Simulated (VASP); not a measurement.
Input of a VASP 6.6.1 run:

Contents of INCAR:

```
SYSTEM = CrTe2
ALGO = Normal
EDIFF = 1E-7
ENCUT = 520
ISIF = 2
ISMEAR = -1
ISPIN = 2
LASPH = .TRUE.
LCHARG = .FALSE.
LMAXMIX = 4
LMIXTAU = .TRUE.
LORBIT = 11
LREAL = .FALSE.
LWAVE = .FALSE.
MAGMOM = 3 0 0
METAGGA = R2SCAN
NBANDS = 23
NELM = 100
PREC = Accurate
SIGMA = 0.05
```

The input KPOINTS:

```
k-points
0
G
  12 12 8
  0 0 0
```

The input POSCAR:

```
CrTe2
1.0
    3.8100000000      0.0000000000      0.0000000000
   -1.9050000000      3.2995567884      0.0000000000
    0.0000000000      0.0000000000      6.1300000000
Cr Te
1 2
Direct
    0.0000000000      0.0000000000      0.0000000000
    0.3333333333      0.6666666667      0.2530000000
    0.6666666667      0.3333333333      0.7470000000
```

The input KPOINTS_OPT:

```
path GMKGALHA,LM,KH
20
line-mode
reciprocal
 0.0000000000  0.0000000000  0.0000000000  G
 0.5000000000  0.0000000000  0.0000000000  M

 0.5000000000  0.0000000000  0.0000000000  M
 0.3333333333  0.3333333333  0.0000000000  K

 0.3333333333  0.3333333333  0.0000000000  K
 0.0000000000  0.0000000000  0.0000000000  G

 0.0000000000  0.0000000000  0.0000000000  G
 0.0000000000  0.0000000000  0.5000000000  A

 0.0000000000  0.0000000000  0.5000000000  A
 0.5000000000  0.0000000000  0.5000000000  L

 0.5000000000  0.0000000000  0.5000000000  L
 0.3333333333  0.3333333333  0.5000000000  H

 0.3333333333  0.3333333333  0.5000000000  H
 0.0000000000  0.0000000000  0.5000000000  A

 0.5000000000  0.0000000000  0.5000000000  L
 0.5000000000  0.0000000000  0.0000000000  M

 0.3333333333  0.3333333333  0.0000000000  K
 0.3333333333  0.3333333333  0.5000000000  H
```

Potentials or basis: VASP PAW PBE potentials, release 64 (Cr_pv, Te).

Run with:

```sh
$ cat potpaw_PBE.64/Cr_pv/POTCAR potpaw_PBE.64/Te/POTCAR > POTCAR
$ mpirun -np 1 vasp_std > vasp.out
```

(1) Estimate the band gap along the path.

(2) Predict the net moment.

(3) Estimate the largest force.

(4) Predict the pressure.

Answers

(1) none (metal or under the smearing width).

(2) 2.56 μB per cell.

(3) 0.004 eV/Å.

(4) 1.6 GPa.

Caveat: the PAW data sets were made with another functional, which shifts forces and pressure a little; spin-orbit coupling is left out, which moves the levels of the heavy elements; a cell with one magnetic atom can't hold antiferromagnetic order, which such compounds often take.

Cost: the r2SCAN band structure behind this (3 atoms in its input) took 26 min (wall time) on one MPI rank of Intel Xeon 6975P-C (Granite Rapids). The host was shared with other jobs, which can slow a run.
